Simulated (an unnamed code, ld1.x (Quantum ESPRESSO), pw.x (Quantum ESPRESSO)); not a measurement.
## Os: does the PAW potential hold in the solid?

```json
{
 "Element": "Os",
 "Generator": "ld1.x (Quantum ESPRESSO) 7.5",
 "Type": "PAW",
 "Functional": "PBE",
 "Relativity": "scalar-relativistic",
 "Frozen core": "[Kr] 4d10 4f14",
 "Valence charge": "16",
 "Reference configuration": "5s2 5p6 5d6 6s0 6p0 (charge +2)",
 "Partial waves": "5s (bound): rcut 1.50, rcutus 1.70 bohr; 6s (bound, empty): rcut 1.50, rcutus 1.70 bohr; 5p (bound): rcut 1.50, rcutus 1.55 bohr; 6p (bound, empty): rcut 1.50, rcutus 1.55 bohr; 5d (bound): rcut 1.15, rcutus 1.50 bohr; 5d channel at 1.8 Ry: rcut 1.15, rcutus 1.50 bohr",
 "Local potential": "all-electron potential smoothed inside 1.25 bohr (lloc = -1)",
 "Core correction": "none",
 "Augmentation charge": "PSQ, inside the norm-conserving radii"
}
```

Atomic tests: cutoffs needed: 45 Ry and 80 Ry (the cutoffs (Ry, on a coarse ladder) from which the occupation-weighted sum of valence levels, in a spherical-Bessel basis at the reference potential, stays within 10 and 1 mRy of its value at 400 Ry); ghost test: no extra level below or beside the all-electron valence levels (s, p, d, f tested) (spherical-Bessel basis up to 400 Ry, 20 bohr box); configuration tests: 2 of 7 tests not solved or not reliable.

Crystal test: fcc Os in pw.x 7.5, no spin, 15³ k-points, Fermi–Dirac smearing 0.01 Ry, cutoffs 100/800 Ry. The reference is all-electron LAPW (unnamed code) with the same functional, mesh and smearing; V0 and B0 come from Birch–Murnaghan fits to the pressures at five volumes. Errors are pseudo minus all-electron; Δ is the rms difference of the E(V) curves that follow from these fits, minima aligned, over ±6 % about the mean V0. Mesh and smearing are coarse, so the numbers serve the comparison and aren't converged zero-temperature values; the lattice is a test structure that the element need not adopt.

| V (Å³/atom) | P all-electron (GPa) | P pseudo (GPa) |
| --- | --- | --- |
| 13.607 | 22.98 | 16.48 |
| 13.965 | 10.88 | 5.01 |
| 14.323 | 0.41 | -4.93 |
| 14.681 | -8.65 | -13.47 |
| 15.039 | -16.48 | -20.89 |

All-electron: a0 = 3.856 Å (V0 = 14.34 Å³/atom), B0 = 387.2 GPa.

Pseudopotential: mean pressure error (GPa): -5.39; a0 (Å): 3.838; a0 error (%): -0.46; B0 error (%): +1.2; Δ (meV/atom): 17.0. Atomic configuration tests: 2 of 7 tests not solved or not reliable. The logarithmic derivative shows an extra or strongly shifted pseudo pole above the reference energy (s near 0.02 Ry).

Q: At the middle volume, how do free energy and pressure move when the wave cutoff is lowered (ecutrho held at 800 Ry)?

A:

| cutoff (Ry) | shift of F (meV/atom) | shift of P (GPa) |
| --- | --- | --- |
| 45 | +113.7 | -5.30 |
| 60 | +26.1 | -0.58 |
| 80 | +6.0 | -0.32 |

The run at the middle volume (120 k-points, 15 iterations) took about 1.7 min on one core of a shared host (Neoverse-V1, 32 threads, 247 GiB, load 16).
